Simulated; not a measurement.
Computed with DFT PBE, scalar-relativistic, plane waves, PAW. All cells share a 420 eV cutoff and Γ-centred k meshes spaced at most about 0.3 Å⁻¹ (about 0.25 or finer for metals, 2π included). No spin polarisation in the final relaxations.

Temperature and zero-point effects are left out.

Two forms of KHf3O were relaxed alike.

A.

Space group Pm-3m (No. 221). a = 4.653 Å, b = 4.653 Å, c = 4.653 Å, α = 90.00°, β = 90.00°, γ = 90.00°
```
atom  site  symmetry       x       y       z
   K    1a      m-3m  0.0000  0.0000  0.0000
  Hf    3c    4/mm.m  0.0000  0.5000  0.5000
   O    1b      m-3m  0.5000  0.5000  0.5000
```

B.

Space group P6/mmm (No. 191). a = 5.451 Å, b = 5.451 Å, c = 5.720 Å, α = 90.00°, β = 90.00°, γ = 120.00°
```json
{"atom": "K", "site": "1a", "symmetry": "6/mmm", "x": "0.0000", "y": "0.0000", "z": "0.0000"}
{"atom": "Hf", "site": "3g", "symmetry": "mmm", "x": "0.5000", "y": "0.0000", "z": "0.5000"}
{"atom": "O", "site": "1b", "symmetry": "6/mmm", "x": "0.0000", "y": "0.0000", "z": "0.5000"}
```

**Question.** Which would you expect to be lower, and how large is the difference?

**Answer.** A is lower, by 0.82 eV/atom. A has the antiperovskite type, space group Pm-3m (No. 221), 20.1 Å³/atom and no gap on its mesh; B has space group P6/mmm (No. 191), 29.4 Å³/atom and no gap. Counting Hf or K atoms around O (for each partner element, those within 1.25 times its shortest distance or 1.15 times the sum of covalent radii, where it is the nearest in units of that sum or under 1.3), A has O 6 and B has O 8. The denser one is the lower, and pressure would at first widen the difference. In A, around K lie 12 Hf at 3.29 Å; Hf is surrounded by 2 O at 2.33 Å, 4 K at 3.29 Å and 8 Hf at 3.29 Å; O is surrounded by 6 Hf at 2.33 Å. In B, K has 2 O at 2.86 Å and 12 Hf at 3.95 Å; Hf is surrounded by 2 O at 2.73 Å, 4 Hf at 2.73 Å and 4 K at 3.95 Å; O is surrounded by 6 Hf at 2.73 Å and 2 K at 2.86 Å. Both come from invented guesses. A third cell relaxed alike, in P-6m2, lies 88 meV/atom below the lower of the two.

Spin–orbit coupling, which can matter for Hf, is left out. A magnetic state wasn't ruled out in cells without spin, among them Pm-3m, P6/mmm. Cells relaxed within their symmetry can be saddle points.

Time and hardware: 3 of the runs behind this (PBE cell relaxation; inputs of 5 atoms) took 41 s to 6.3 min of wall time each, on one thread of Arm Neoverse V2. Launch command: `dft run input.yaml --threads 1 --pin off --max-ram 2560MiB --backend cpu --events-out ev --progress --plain --runs-dir out`. The hosts were shared, so the times are rough. The program was a development build.
